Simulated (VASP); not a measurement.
# CoSi₂: band structure

CoSi₂, Fm-3m (no. 225), 3 atoms in the cell. LDA, DFT+U; PAW potentials Co, Si (LDA set).

What the run is for: bands; Route: KPOINTS_OPT.

## Input

INCAR:
```
SYSTEM = CoSi2
ALGO = Normal
EDIFF = 1E-7
ENCUT = 540
GGA = CA
GGA_COMPAT = .FALSE.
ISMEAR = 1
ISPIN = 2
LASPH = .TRUE.
LCHARG = .FALSE.
LDAU = .TRUE.
LDAUJ = 0 0
LDAUL = 2 -1
LDAUTYPE = 2
LDAUU = 4 0
LMAXMIX = 4
LORBIT = 11
LREAL = .FALSE.
LWAVE = .FALSE.
MAGMOM = 2 0 0
NBANDS = 37
NELM = 200
PREC = Accurate
SIGMA = 0.05
```

KPOINTS:
```
Automatic mesh
0
Gamma
  14 14 14
  0 0 0
```

KPOINTS_OPT:
```
path GXWKGLUWLK,UX
12
line-mode
reciprocal
 0.0000000000  0.0000000000  0.0000000000  G
 0.5000000000  0.0000000000  0.5000000000  X

 0.5000000000  0.0000000000  0.5000000000  X
 0.5000000000  0.2500000000  0.7500000000  W

 0.5000000000  0.2500000000  0.7500000000  W
 0.3750000000  0.3750000000  0.7500000000  K

 0.3750000000  0.3750000000  0.7500000000  K
 0.0000000000  0.0000000000  0.0000000000  G

 0.0000000000  0.0000000000  0.0000000000  G
 0.5000000000  0.5000000000  0.5000000000  L

 0.5000000000  0.5000000000  0.5000000000  L
 0.6250000000  0.2500000000  0.6250000000  U

 0.6250000000  0.2500000000  0.6250000000  U
 0.5000000000  0.2500000000  0.7500000000  W

 0.5000000000  0.2500000000  0.7500000000  W
 0.5000000000  0.5000000000  0.5000000000  L

 0.5000000000  0.5000000000  0.5000000000  L
 0.3750000000  0.3750000000  0.7500000000  K

 0.6250000000  0.2500000000  0.6250000000  U
 0.5000000000  0.0000000000  0.5000000000  X
```

POSCAR:
```
CoSi2
1.0
    0.0000000000      2.6780000000      2.6780000000
    2.6780000000      0.0000000000      2.6780000000
    2.6780000000      2.6780000000      0.0000000000
Co Si
1 2
Direct
    0.0000000000      0.0000000000      0.0000000000
    0.7500000000      0.7500000000      0.7500000000
    0.2500000000      0.2500000000      0.2500000000
```

Commands:
```
cat potpaw_LDA.64/Co/POTCAR potpaw_LDA.64/Si/POTCAR > POTCAR
mpirun -np 1 vasp_std > vasp.out
```

## Result

- Smallest gap over path and mesh (eV): 0.000
- Fermi level (eV): 9.830

VASP 6.6.1 took 1073 s on 1 core (Intel Xeon Platinum 8375C @ 2.90GHz (Ice Lake)), a shared host.
